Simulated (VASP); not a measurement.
A run of VASP 6.6.1 is set up as follows.

POSCAR

```
Li2S
1.0
    3.8953978914      0.0000000045      0.0000000000
   -1.9476989496      3.3735135296      0.0000000000
    0.0000000000      0.0000000000      7.0532622513
Li S
4 2
Direct
    0.3333333333      0.6666666667      0.0923382340
    0.6666666667      0.3333333333      0.5923382340
    0.6666666667      0.3333333333      0.9076617660
    0.3333333333      0.6666666667      0.4076617660
    0.3333333333      0.6666666667      0.7500000000
    0.6666666667      0.3333333333      0.2500000000
```

Contents of INCAR.step1:

```
PREC = Accurate
ENCUT = 520
ISMEAR = -1
SIGMA = 0.03
LREAL = F
LASPH = T
NELM = 100
NBANDS = 21
GGA = PE
ALGO = Normal
EDIFF = 1E-4
LWAVE = T
LCHARG = F
```

INCAR.step2

```
PREC = Accurate
ENCUT = 520
EDIFF = 1E-7
ISMEAR = -1
SIGMA = 0.03
LREAL = F
LASPH = T
NELM = 100
ALGO = Normal
ISIF = 2
LWAVE = F
LCHARG = F
METAGGA = R2SCAN
LMIXTAU = T
LUSE_VDW = T
IVDW_NL = 2
BPARAM = 11.95
CPARAM = 0.0093
NBANDS = 21
ISTART = 1
```

File KPOINTS:

```
regular mesh
0
Gamma
  12 12 4
```

Potentials or basis: VASP PAW PBE potentials, release 64 (Li_sv, S).

Run with:

```bash
$ cat potpaw_PBE.64/Li_sv/POTCAR potpaw_PBE.64/S/POTCAR > POTCAR
$ cp INCAR.step1 INCAR
$ mpirun -np 1 vasp_std > vasp.out
$ cp INCAR.step2 INCAR
$ mpirun -np 1 vasp_std > vasp.out
```

(1) Predict the largest force.

(2) What does it give for the band gap on the k mesh?

Answers

(1) 0.037 eV/Å.

(2) 3.49 eV, indirect (least direct gap 4.24 eV).

Caveat: the PAW data sets were made with another functional, which shifts forces and pressure a little.

Timing: the VASP run behind this (6 atoms in its input) took 5.9 min (wall time) on one MPI rank of Intel Xeon 6975P-C (Granite Rapids). The host was shared with other jobs.
